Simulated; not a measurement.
N-14 nuclear quadrupole resonance in TaNO at a changed volume

Cell: a COD entry, relaxed with PBE at fixed cell and then changed (volume scaled by 1.04, ions relaxed).

Space group P2_1/c (No. 14); a = 5.0557, b = 5.1165, c = 5.2684 Å, β = 99.80°.

| site | Wyckoff | site symmetry | x | y | z |
| --- | --- | --- | --- | --- | --- |
| Ta | 4e | 1 | 0.2930 | 0.0472 | 0.2172 |
| N | 4e | 1 | 0.4477 | 0.7560 | 0.4760 |
| O | 4e | 1 | 0.0615 | 0.3237 | 0.3498 |

One atom of each set is listed.

Computed with an electronic-structure code: DFT, PBE, plane waves and PAW, scalar-relativistic, 420 eV cutoff, Γ-centred 6×6×6 k-points, Fermi–Dirac smearing 0.02 eV.

N-14: I = 1, Q = 20.44 mb (year-2017 value). Static lattice, zero field.

Task: At which frequencies do the N-14 NQR lines lie?

Result: For I = 1 the lines are ν± = (3/4)|C_Q|(1 ± η/3) and ν₀ = |C_Q|η/2.

```csv
site,atoms,V_zz (10²¹ V/m²),C_Q (MHz),η,line frequencies (MHz)
N,4,1.25,0.620,0.27,"0.0836, 0.423, 0.507"
```

Without spin–orbit coupling the gradients at and beside Ta can be off by some per cent, at some sites by more. At this changed cell the PBE pressure is -7 GPa.

The relaxation (7 steps) took 54 s of wall time (3.5 min of CPU time) and 0.9 GiB at its peak, on 4 threads of Arm Neoverse V1 (aarch64; 8 cores open to the job, memory cap 8.0 GiB, no GPU), a shared host with a load of 0.6 a core.
